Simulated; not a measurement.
Theory: DFT PBE, scalar-relativistic, plane waves, PAW. All cells share a 420 eV cutoff and Γ-centred k meshes spaced at most about 0.3 Å⁻¹ (about 0.25 or finer for metals, 2π included). No spin polarisation.

Formation energies are uncorrected and refer to the elements' standard structures at the same level (O₂ as a molecule).

All energies are static (0 K, no zero-point motion). The comparison covers the computed candidates alone. The cell is a metal run without spin; a magnetic state may lie lower.

A search for ScSi4O gave 5 distinct relaxed structures. Coordination counts Sc or Si atoms around O (for each partner element, those within 1.25 times its shortest distance or 1.15 times the sum of covalent radii, where it is the nearest in units of that sum or under 1.3; the shortest distance is added where it exceeds 1.18 times the sum of covalent radii). Cells relaxed within their symmetry can be saddle points.

Question: What is the best candidate for ScSi4O?

Answer: The one with space group P6/mmm (No. 191), reached from: random cell. It has a = 4.809 Å, c = 4.663 Å, 15.6 Å³/atom, no gap on the mesh. Sc is surrounded by 2 O at 2.33 Å and 6 Si at 2.78 Å; Si on its first site has 2 Si at 2.33 Å, 3 Si at 2.78 Å and 3 O at 2.78 Å; Si on its second site is surrounded by 2 Si at 2.33 Å, 3 Si at 2.78 Å and 3 Sc at 2.78 Å; O has 2 Sc at 2.33 Å and 6 Si at 2.78 Å. Its energy over the elements is −0.09 eV/atom. Whether it is stable depends on the other phases of the system, which aren't compared here. An observed structure of this formula, if there is one, may be missing.

```xyz
6
Lattice="4.8089 0.0000 0.0000 -2.4045 4.1647 0.0000 0.0000 0.0000 4.6633" Properties=species:S:1:pos:R:3 pbc="T T T"
Sc    0.0000    0.0000    2.3317
Si    0.0000    2.7764    0.0000
Si    2.4045    1.3882    0.0000
Si    0.0000    2.7764    2.3317
Si    2.4045    1.3882    2.3317
O     0.0000    0.0000    0.0000
```

Question: How much higher is the P-43m structure with 21.3 Å³/atom and coordination O 4 (reached from: H4BrN type (P-43m))?

Answer: 0.75 eV/atom. It has no gap on its mesh.

Question: How much higher is the Cmmm structure with 15.3 Å³/atom and coordination O 8 from 2.1 Å (reached from: TbAlCo4 type (Cmmm))?

Answer: 80 meV/atom. It has no gap on its mesh. It holds Si–Si bonds in all directions (shortest 2.52 Å).
